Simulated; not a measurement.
Theory: DFT PBE, scalar-relativistic, plane waves, PAW. Settings: cutoff 420 eV, Γ-centred meshes spaced at most about 0.3 Å⁻¹, and about 0.25 Å⁻¹ or finer for metals (2π included), Gaussian smearing. No spin polarisation.

All energies are static (0 K, no zero-point motion).

Question: Order these relaxed structures of Sc3Cu2 by energy, lowest first, with the energy over the lowest of them.
A.

```cif
data_structure
_symmetry_space_group_name_H-M 'P-3m1'
_symmetry_Int_Tables_number 164
_cell_length_a 4.5327
_cell_length_b 4.5327
_cell_length_c 5.5913
_cell_angle_alpha 90.000
_cell_angle_beta 90.000
_cell_angle_gamma 120.000
_cell_volume 99.49
loop_
_atom_site_label
_atom_site_type_symbol
_atom_site_symmetry_multiplicity
_atom_site_Wyckoff_symbol
_atom_site_fract_x
_atom_site_fract_y
_atom_site_fract_z
_atom_site_occupancy
Sc1 Sc 1 a 0.00000 0.00000 0.00000 1
Sc2 Sc 2 d 0.33333 0.66667 0.65770 1
Cu1 Cu 2 d 0.33333 0.66667 0.14327 1
```

B.

```cif
data_structure
_symmetry_space_group_name_H-M 'R-3m:H'
_symmetry_Int_Tables_number 166
_cell_length_a 3.3389
_cell_length_b 3.3389
_cell_length_c 31.5714
_cell_angle_alpha 90.000
_cell_angle_beta 90.000
_cell_angle_gamma 120.000
_cell_volume 304.81
loop_
_atom_site_label
_atom_site_type_symbol
_atom_site_symmetry_multiplicity
_atom_site_Wyckoff_symbol
_atom_site_fract_x
_atom_site_fract_y
_atom_site_fract_z
_atom_site_occupancy
Sc1 Sc 6 c 0.33333 0.66667 0.87699 1
Sc2 Sc 3 a 0.00000 0.00000 0.00000 1
Cu1 Cu 6 c 0.66667 0.33333 0.93838 1
```

Answer: A (0 meV/atom), B (153 meV/atom). Forms: A P-3m1; B R-3m. Counting all near atoms (those within 1.25 times the shortest distance at each site; a plus sign parts nearer from farther groups; a slash parts the counts of unlike sites): A has Sc 11/6+6, Cu 11; B has Sc 3+9/6+6, Cu 6+6. Both come from invented guesses.

Cells relaxed within their symmetry can be saddle points. Some types were kept out of the candidates beforehand, so the set may lack a known form.
